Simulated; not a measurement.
# CuSnHF: reading a single point

```xyz
16
Lattice="6.6043 0.0000 0.0000 0.0000 7.7065 0.0000 0.0000 0.0000 4.0130" Properties=species:S:1:pos:R:3 pbc="T T T"
Cu    5.1963    6.9351    0.9350
Cu    1.4080    0.7714    2.9415
Cu    4.7102    3.0818    2.9415
Cu    1.8941    4.6247    0.9350
H     2.8564    0.5834    3.0819
H     3.7479    7.1232    1.0755
H     0.4458    4.4367    1.0755
H     6.1585    3.2699    3.0819
Sn    4.4440    4.4336    1.0394
Sn    2.1603    3.2730    3.0458
Sn    5.4624    0.5803    3.0458
Sn    1.1419    7.1262    1.0394
F     0.0660    2.3605    0.8467
F     6.5383    5.3460    2.8532
F     3.2361    6.2138    2.8532
F     3.3682    1.4928    0.8467
```

Single point with r2SCAN, no spin polarisation. Cutoff 500 eV, PAW datasets, 5×5×8 Γ-centred k mesh, fermi-dirac filling (width 0.1 eV).

**Question.** What happens at the Fermi level?

**Answer.** It is a metal, with about 6.3 states/eV a cell as the mean within 0.25 eV of the Fermi level, mostly Sn p (47 %), H s (16 %) and F p (14 %).

**Question.** Give the Bader charges.

**Answer.** Bader charges in e: Cu -0.05, Sn +0.84, H -0.03, F -0.77. In the mean Sn gives up most and F takes most.

**Question.** Which atom feels the largest force, and which way?

**Answer.** The largest is on Sn9 (and as large on other atoms): 1.87 eV/Å, components (0.75, 1.57, -0.69). It makes 137° with the line to a nearest neighbour, Cu3 at 2.35 Å, pointing away from it.

**Question.** What do density and ELF say about some of the short contacts?

**Answer.** Cu–H at 1.47 Å: least valence density 0.94 e/Å³ and ELF 0.57 there. F–H at 2.06 Å: least valence density 0.17 e/Å³ and ELF 0.09 there. Sn–Cu at 2.35 Å: least valence density 0.52 e/Å³ and ELF 0.37 there. These are pseudo-fields; inside the PAW spheres they differ from the all-electron ones.

Origin: a known structure type with other elements, at an estimated volume, so it need not be a known compound. Caveats: many states at the Fermi level without spin polarisation, so a magnetic state may lie lower; atoms or cell far from equilibrium.

The run behind this (16 atoms in its input) took 8.7 min (wall time) on one thread (processor not recorded). The program was a development build.
